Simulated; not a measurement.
# How the conductance of Ir/LiH/Pd changes with thickness, part 2 of 6

Wanted: T(E), the conductance and its decay constant for Ir/LiH/Pd. The lower electrode is Ir fcc(111), the upper one Pd fcc(111); the barrier is LiH rock salt(111) (H and H faces). In the first transport cell, after relaxation, the nearest pair of electrode and barrier is Ir–H at 1.88 Å, at a slant, at the lower face and Pd–H at 1.81 Å, at a slant, at the upper one. All share a net of side 2.737 Å, which strains the lower electrode by +0.0 %, the upper one by -1.8 % and the barrier by -3.5 %, against typed lattice constants near PBE's. The first steps treat the bulk electrodes alone.

PBE DFT, plane waves, PAW files (the session's first sound run).

So far. Step 2 (Layer spacing of the electrode, electrode Ir fcc(111)): Little changed from the start: no atom moved by 0.005 Å and no cell edge by 0.1 %.

### Step 4. Relaxing the interfaces

System of this step: Ir/LiH/Pd. The cell holds 17 atoms: 4 Ir, 5 H, 4 Li and 4 Pd. Cell: a = 2.737 Å, b = 2.737 Å, c = 41.296 Å, α = 90.0°, β = 90.0°, γ = 120.0°. Vacuum lies along c.

Tunnelling depends exponentially on distance, so the interfaces are relaxed first. A short slab in vacuum serves: only the barrier and the layers next to it are taken over, and later cells can add or drop layers in the barrier's middle. The dipole correction removes the field that unlike faces would set up across the vacuum.

input.yaml reads:

```yaml
crystal:
  lattice:
    - [2.737, 0.0, 0.0]
    - [-1.3685, 2.3703115302, 0.0]
    - [0.0, 0.0, 41.2963677184]
  atoms:
    - { symbol: Ir, position: [0.0, 0.0, 0.1937216381] }
    - { symbol: Ir, position: [0.33333333, 0.66666667, 0.2478198977] }
    - { symbol: Ir, position: [0.66666667, 0.33333333, 0.3019181573] }
    - { symbol: Ir, position: [0.0, 0.0, 0.3560164169] }
    - { symbol: H, position: [0.33333333, 0.66666667, 0.3826531421] }
    - { symbol: Li, position: [0.66666667, 0.33333333, 0.4113659698] }
    - { symbol: H, position: [0.0, 0.0, 0.4400787976] }
    - { symbol: Li, position: [0.33333333, 0.66666667, 0.4687916253] }
    - { symbol: H, position: [0.66666667, 0.33333333, 0.4975044531] }
    - { symbol: Li, position: [0.0, 0.0, 0.5262172808] }
    - { symbol: H, position: [0.33333333, 0.66666667, 0.5549301086] }
    - { symbol: Li, position: [0.66666667, 0.33333333, 0.5836429363] }
    - { symbol: H, position: [0.0, 0.0, 0.6123557641] }
    - { symbol: Pd, position: [0.33333333, 0.66666667, 0.6389924893] }
    - { symbol: Pd, position: [0.66666667, 0.33333333, 0.6947544469] }
    - { symbol: Pd, position: [0.0, 0.0, 0.7505164044] }
    - { symbol: Pd, position: [0.33333333, 0.66666667, 0.8062783619] }
kpoints:
  mp_grid: { grid: [12, 12, 1] }
scf:
  occupations: { method: fermi_dirac, width: 0.1 }
  max_iter: 150
hamiltonian:
  xc: pbe
efield:
  axis: 3
  dipole_correction: true
relax:
  f_tol: 0.04
  max_steps: 60
output:
  forces: true
```

On the command line:

```
$ dft run input.yaml --threads 4 --pin off --max-ram 10240MiB --backend cpu --events-out ev --progress --plain --runs-dir out
```

Numbers of over 12 decimals in the logs are rounded to 6 here.

Log:

```text
[...]
Crystal: 17 atoms, lattice volume = 267.912 Å³
Basis set: ecut = 420 eV, 5269 PW (Γ), exchange–correlation on 40×40×576 points (8 copies of the dense FFT grid, shifted against one another)
Bands: 96, of which v1, the nominal top of the filled ones, is band 79 counted from 1 (78 counted from 0)
Symmetry: 6 space group operations
[...]
k-points: 19 of 144 (time reversal used)
[...]
SCF iter   1: F=—  HF=-76532.760880 eV  |F-HF|=—  |Δ(HF+E_count)|=         —  Δρ=2.87e-2  dr2=1.63e2  ethr=1.77e-3  p=0.033 e·Å  D=2.26e-2 V/Å  ΔV_dip=-0.93 eV  dr2_dipole=2.06e2  V_vac-E_F(+/−)=4.56/5.49 eV  ⟨swp⟩=7.8  Hψ=7795  notcnv=0  defer=34
efield: sawtooth ramp at fractional position 0.9500 (placed from the atoms, in the widest stretch of the axis that holds none; the zero of the levels goes with the place), width 0.1000; the density the first Hamiltonian is built on has a dipole p = 0.033 e·Å; the dipole correction subtracts the counter field D = 2.26e-2 V/Å, which shifts the + side's vacuum level by -0.93 eV against the − side's; the planar-averaged density in the ramp window peaks in size at 1.3e-4 e/Å³
[...]
SCF iter   2: F=—  HF=-76532.591813 eV  |F-HF|=—  |Δ(HF+E_count)|=   1.69e-1  Δρ=3.74e-2  dr2=1.57e2  ethr=1.77e-3  p=0.003 e·Å  D=2.08e-3 V/Å  ΔV_dip=-0.09 eV  dr2_dipole=2.08e2  V_vac-E_F(+/−)=5.18/5.27 eV  ⟨swp⟩=2.3  Hψ=2304  notcnv=0  defer=72
[...]
SCF iter  10: F=-76532.268767 eV  HF=-76532.268802 eV  |F-HF|=3.57e-5  |Δ(HF+E_count)|=   2.68e-6  Δρ=3.02e-5  dr2=1.86e-5  ethr=2.55e-8  p=0.009 e·Å  D=6.05e-3 V/Å  ΔV_dip=-0.25 eV  dr2_dipole=1.81e-5  V_vac-E_F(+/−)=5.24/5.49 eV  ⟨swp⟩=4.0  Hψ=5561  notcnv=0
SCF 1 converged in 10 iterations: F = -76532.268767 eV  dr2 = 1.86e-5
[...]
relax step   1: F+E_penalty+E_count = -76532.26876661 eV  Δ(F+E_penalty+E_count) = +0.000e0 eV  max|allowed force component| = 9.728e-1 eV/Å  Δτ_max = 0.0000 Å  (10 SCF iters, dr2 threshold 4.00e-5 eV, accepted)
[...]
SCF iter   1: F=—  HF=-76532.434461 eV  |F-HF|=—  |Δ(HF+E_count)|=         —  Δρ=1.07e-2  dr2=3.22e0  ethr=2.12e-3  p=0.009 e·Å  D=6.05e-3 V/Å  ΔV_dip=-0.25 eV  dr2_dipole=4.10e0  V_vac-E_F(+/−)=5.22/5.47 eV  ⟨swp⟩=1.0  Hψ=6510  notcnv=0  defer=62
efield: sawtooth ramp at fractional position 0.9500 (handed on by an earlier solve), width 0.1000; the density the first Hamiltonian is built on has a dipole p = 0.009 e·Å; the dipole correction subtracts the counter field D = 6.05e-3 V/Å, which shifts the + side's vacuum level by -0.25 eV against the − side's; the planar-averaged density in the ramp window peaks in size at 1.1e-5 e/Å³
[...]
SCF iter   2: F=—  HF=-76532.418556 eV  |F-HF|=—  |Δ(HF+E_count)|=   1.59e-2  Δρ=5.52e-3  dr2=2.83e-1  ethr=2.05e-3  p=0.005 e·Å  D=3.57e-3 V/Å  ΔV_dip=-0.15 eV  dr2_dipole=2.97e-2  V_vac-E_F(+/−)=5.18/5.33 eV  ⟨swp⟩=2.1  Hψ=2514  notcnv=0  defer=63
[...]
SCF iter   6: F=-76532.367341 eV  HF=-76532.367353 eV  |F-HF|=1.14e-5  |Δ(HF+E_count)|=   1.80e-5  Δρ=5.79e-5  dr2=2.28e-5  ethr=3.77e-8  p=0.005 e·Å  D=3.42e-3 V/Å  ΔV_dip=-0.14 eV  dr2_dipole=5.42e-7  V_vac-E_F(+/−)=5.25/5.39 eV  ⟨swp⟩=3.1  Hψ=7121  notcnv=0
SCF 2 converged in 6 iterations: F = -76532.367341 eV  dr2 = 2.28e-5
[...]
relax step   2: F+E_penalty+E_count = -76532.36734116 eV  Δ(F+E_penalty+E_count) = -9.857e-2 eV  max|allowed force component| = 1.038e0 eV/Å  Δτ_max = 0.1163 Å  (6 SCF iters, dr2 threshold 5.91e-5 eV, accepted)
[...]
SCF iter   5: F=-76532.425484 eV  HF=-76532.425512 eV  |F-HF|=2.76e-5  |Δ(HF+E_count)|=   6.61e-5  Δρ=5.42e-5  dr2=2.54e-5  ethr=4.29e-8  p=0.007 e·Å  D=4.70e-3 V/Å  ΔV_dip=-0.19 eV  dr2_dipole=1.31e-5  V_vac-E_F(+/−)=5.25/5.45 eV  ⟨swp⟩=3.1  Hψ=7759  notcnv=0
SCF 3 converged in 5 iterations: F = -76532.425484 eV  dr2 = 2.54e-5
relax step   3: F+E_penalty+E_count = -76532.42548408 eV  Δ(F+E_penalty+E_count) = -5.814e-2 eV  max|allowed force component| = 1.378e-1 eV/Å  Δτ_max = 0.0542 Å  (5 SCF iters, dr2 threshold 6.74e-5 eV, accepted)
SCF iter   1: F=—  HF=-76532.429469 eV  |F-HF|=—  |Δ(HF+E_count)|=         —  Δρ=2.42e-3  dr2=1.02e-1  ethr=1.04e-3  p=0.007 e·Å  D=4.70e-3 V/Å  ΔV_dip=-0.19 eV  dr2_dipole=8.61e-2  V_vac-E_F(+/−)=5.25/5.45 eV  ⟨swp⟩=3.4  Hψ=3268  notcnv=0  defer=84
[...]
SCF iter   8: F=-76532.427815 eV  HF=-76532.427815 eV  |F-HF|=3.84e-8  |Δ(HF+E_count)|=   5.79e-8  Δρ=2.75e-6  dr2=7.33e-8  ethr=6.37e-11  p=0.007 e·Å  D=4.80e-3 V/Å  ΔV_dip=-0.20 eV  dr2_dipole=1.53e-8  V_vac-E_F(+/−)=5.25/5.45 eV  ⟨swp⟩=4.3  Hψ=5752  notcnv=0
SCF 4 converged in 8 iterations: F = -76532.427815 eV  dr2 = 7.33e-8
relax step   4: F+E_penalty+E_count = -76532.42781540 eV  Δ(F+E_penalty+E_count) = -2.331e-3 eV  max|allowed force component| = 1.989e-2 eV/Å  Δτ_max = 0.0306 Å  (8 SCF iters, accepted)
SCF converged after 8 iterations
Free energy (F): -76532.427815 eV
[...]
Internal energy: -76532.087068 eV  (E = F + TS)
E sigma→0 (E₀):  -76532.257442 eV
Entropy (-TS):   -0.340747 eV (-20.044 meV/atom)
Fermi energy:    8.845728 eV
Dipole field:    D = 0.004656 V/Å  (p = 0.006893 e·Å, saw-weighted, corrected)
Work function:   Φ+ = 5.2551 eV   Φ− = 5.4474 eV
Levels:          The Fermi level and band energies are counted from a zero that moves with the ramp; work functions are not
[...]
--- Forces (eV/Å), atoms counted from 1 ---
  atom   1  Ir     0.00000000    -0.00000000    -0.00011046
  atom   2  Ir     0.00000000     0.00000000     0.01988452
  atom   3  Ir     0.00000000    -0.00000000    -0.00844381
  atom   4  Ir    -0.00000000     0.00000000    -0.01445498
  atom   5  H     -0.00000000     0.00000000     0.00746418
  atom   6  Li     0.00000000    -0.00000000    -0.01281474
  atom   7  H     -0.00000000    -0.00000000     0.00618376
  atom   8  Li    -0.00000000     0.00000000    -0.00895566
  atom   9  H      0.00000000    -0.00000000     0.00920834
  atom  10  Li    -0.00000000     0.00000000    -0.01032242
  atom  11  H      0.00000000    -0.00000000     0.01028984
  atom  12  Li    -0.00000000     0.00000000    -0.00705852
  atom  13  H      0.00000000    -0.00000000     0.01438475
  atom  14  Pd    -0.00000000     0.00000000    -0.00958768
  atom  15  Pd    -0.00000000     0.00000000     0.00125988
  atom  16  Pd    -0.00000000     0.00000000    -0.00064763
  atom  17  Pd    -0.00000000     0.00000000     0.00366254
  max |Σ_I F_I| component: 5.81e-5 eV/Å
--- Relaxed structure (4 steps of the walk, 4 accepted, 0 SCFs on fresh bases) ---
  F+E_penalty+E_count = -76532.42781540 eV   max|allowed force component| = 1.989e-2 eV/Å
  atoms:
    - { symbol: Ir, position: [3.047671049865974e-17, 2.682718808511213e-17, 0.194042] }
    - { symbol: Ir, position: [0.333333, 0.666667, 0.246929] }
    - { symbol: Ir, position: [0.666667, 0.333333, 0.300420] }
    - { symbol: Ir, position: [3.0476710498659746e-17, 2.6827188085112136e-17, 0.355810] }
    - { symbol: H, position: [0.333333, 0.666667, 0.380624] }
    - { symbol: Li, position: [0.666667, 0.333333, 0.412745] }
    - { symbol: H, position: [3.0476710498659746e-17, 2.6827188085112136e-17, 0.441737] }
    - { symbol: Li, position: [0.333333, 0.666667, 0.469647] }
    - { symbol: H, position: [0.666667, 0.333333, 0.497970] }
    - { symbol: Li, position: [3.0476710498659746e-17, 2.682718808511212e-17, 0.525608] }
    - { symbol: H, position: [0.333333, 0.666667, 0.554264] }
    - { symbol: Li, position: [0.666667, 0.333333, 0.582347] }
    - { symbol: H, position: [3.0476710498659746e-17, 2.6827188085112136e-17, 0.615557] }
    - { symbol: Pd, position: [0.333333, 0.666667, 0.637001] }
    - { symbol: Pd, position: [0.666667, 0.333333, 0.694823] }
    - { symbol: Pd, position: [3.047671049865974e-17, 2.682718808511213e-17, 0.750973] }
    - { symbol: Pd, position: [0.333333, 0.666667, 0.807061] }
```

Elapsed: 41 s, on 4 threads of Arm Neoverse V1, shared host; peak memory 1 GiB; 2.7 min of CPU time.

Relaxation path:

```csv
step,energy less that of the first step (eV),largest force component (eV/Å)
1,0.0000,0.9728
2,-0.0986,1.0383
3,-0.1567,0.1378
4,-0.1590,0.0199
```

Forces are held to the 6 operations that the run works with; a distortion that breaks them can't arise in this run.

The atoms that moved most (Å):

```csv
atom,dx,dy,dz,length
H13,0.000,0.000,0.132,0.132
H5,0.000,0.000,-0.084,0.084
Pd14,0.000,0.000,-0.082,0.082
H7,0.000,0.000,0.068,0.068
Ir3,0.000,0.000,-0.062,0.062
Li6,0.000,0.000,0.057,0.057
Li12,0.000,0.000,-0.054,0.054
Ir2,0.000,0.000,-0.037,0.037
```

This step gave:

```
free energy               : -76532.4278 eV
Fermi energy              : 8.846 eV
work function, upper face : 5.255 eV
work function, lower face : 5.447 eV
dipole moment             : 0.006893 e·Å
dipole field              : 0.004656 V/Å
```

The largest force component on a free atom ends at 0.020 eV/Å. The work functions of the outer faces are 5.45 and 5.26 eV.

(Part 2 of 6 ends here.)

[Logs are printed without paths, hosts, clocks, repeated set-up lines and the standing remarks that a program may print on its own settings, such as how far it seeks lower states.]

[Hosts, paths, dates, database ids (printed as entryN), source tags and the programs' standing remarks are cut or masked in the printed files.]
